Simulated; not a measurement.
# What DFT gives for LuCd₃

```yaml
crystal:
  lattice:
    - [3.63431, 5.38509, -0.01830]
    - [3.63471, -5.38536, -0.01797]
    - [0.02424, 0.00015, -4.88445]
  atoms:
    - { symbol: Cd, position: [0.29855, 0.09859, 0.78587] }
    - { symbol: Cd, position: [0.73077, 0.88473, 0.25387] }
    - { symbol: Cd, position: [0.12812, 0.32967, 0.26722] }
    - { symbol: Cd, position: [0.87983, 0.73339, 0.75137] }
    - { symbol: Lu, position: [0.36494, 0.64202, 0.73072] }
    - { symbol: Lu, position: [0.64850, 0.37932, 0.27574] }
    - { symbol: Cd, position: [0.83328, 0.19095, 0.76802] }
    - { symbol: Cd, position: [0.17794, 0.83032, 0.24469] }
```

Single point with r2SCAN, no spin polarisation. Cutoff 500 eV, PAW datasets, 3×3×4 (shifted by 0, 0, 0.5 steps) k mesh, fermi-dirac filling (width 0.1 eV).

Question: What happens at the Fermi level?

Answer: It is a metal, with about 3.8 states/eV a cell as the mean within 0.25 eV of the Fermi level.

Question: What does the stress say?

Answer: The pressure is -2.6 GPa (compression positive), so with the atoms held at these fractions the cell would first shrink; the forces are large, so a full relaxation may end otherwise. The principal stresses -3.2, -2.6, -1.9 GPa differ, so its shape would change too.

Question: Where is the largest force?

Answer: The largest is on Cd1: 1.27 eV/Å, components (1.10, -0.26, 0.57). It makes 150° with the line to a nearest neighbour, Cd8 at 2.76 Å, pointing away from it.

Question: Describe some of the short contacts.

Answer: Cd–Cd at 2.75 Å: least valence density 0.28 e/Å³ and ELF 0.23 there. Cd–Lu at 3.06 Å: least valence density 0.17 e/Å³ and ELF 0.17 there. Both are smooth PAW fields, read partly inside the augmentation spheres.

Question: What is the formation energy?

Answer: -0.19 eV an atom against the elements' usual phases (free molecules for gases, crystals otherwise, with no correction for O₂ or N₂), so it is bound against them; other compounds may still compete. Relaxing would lower it.

Origin: a known structure type with other elements, at an estimated volume, so it need not be a known compound. Caveats: the k mesh is coarse if the cell is a metal.

Cost: the run behind this (8 atoms in its input) took 51 s of wall time on one thread (processor not recorded). The program was a development build.
